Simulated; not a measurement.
A relaxed cell of SiGe7 is given with its symmetry left out. The cell was found from a proposed guess, not taken from experiment.

All numbers below come from DFT PBE, scalar-relativistic, plane waves, PAW. Cutoff 420 eV, Γ-centred mesh, Gaussian smearing, no spin polarisation.

```yaml
crystal:
  lattice:
    - [4.04500, 0.00000, 0.00000]
    - [0.00000, 4.04500, 0.00000]
    - [0.00000, 0.00000, 11.43565]
  atoms:
    - { symbol: Si, position: [0.00000, 0.00000, 0.00000] }
    - { symbol: Ge, position: [0.00000, 0.50000, 0.87968] }
    - { symbol: Ge, position: [0.50000, 0.50000, 0.75280] }
    - { symbol: Ge, position: [0.50000, 0.00000, 0.62647] }
    - { symbol: Ge, position: [0.00000, 0.00000, 0.50000] }
    - { symbol: Ge, position: [0.50000, 0.00000, 0.12032] }
    - { symbol: Ge, position: [0.50000, 0.50000, 0.24720] }
    - { symbol: Ge, position: [0.00000, 0.50000, 0.37353] }
```

The zero of energy is the elements' standard structures at the same level; no fitted shifts are applied.

(1) What space group does it have?

(2) What is its formation energy per atom?

(3) Is it a metal?

## Answers

(1) P-4m2 (No. 115), with Si and Ge ordered on diamond sites. Conventional cell: a = 4.045 Å, c = 11.436 Å. Si is surrounded by 4 Ge at 2.45 Å; Ge on a site of symmetry 2mm is surrounded by 2 Si at 2.45 Å and 2 Ge at 2.49 Å; around Ge on a second site of symmetry 2mm lie 4 Ge at 2.49 Å; around Ge on a third site of symmetry 2mm lie 4 Ge at 2.49 Å; 1 more site not described.

(2) +0.01 eV/atom. The formation energy is too near zero to say whether this cell lies below the elements.

(3) There is no gap on the 10×10×4 mesh, but valence and conduction bands meet within 0.015 eV, so at this level it has a zero gap rather than a metal's Fermi surface.

The last run used a 10×10×4 mesh (in the run's order of axes) for its 8-atom cell and Gaussian smearing of 0.01 eV. The zero gap may come from the functional, which often closes small gaps. A later test with randomly moved atoms came back to the same energy, though modes that don't fit the test's cell weren't probed.

Timing: of two of the runs behind this (PBE cell relaxation; inputs of 8 atoms), the shorter needed 41 s of wall time and the longer 4.4 min, on one thread of Intel Xeon Platinum 8259CL (Skylake/Cascade Lake). Launch command: `dft run input.yaml --threads 1 --pin off --max-ram 2560MiB --backend cpu --events-out ev --progress --plain --runs-dir out`. The hosts were shared, and the program was a development build.
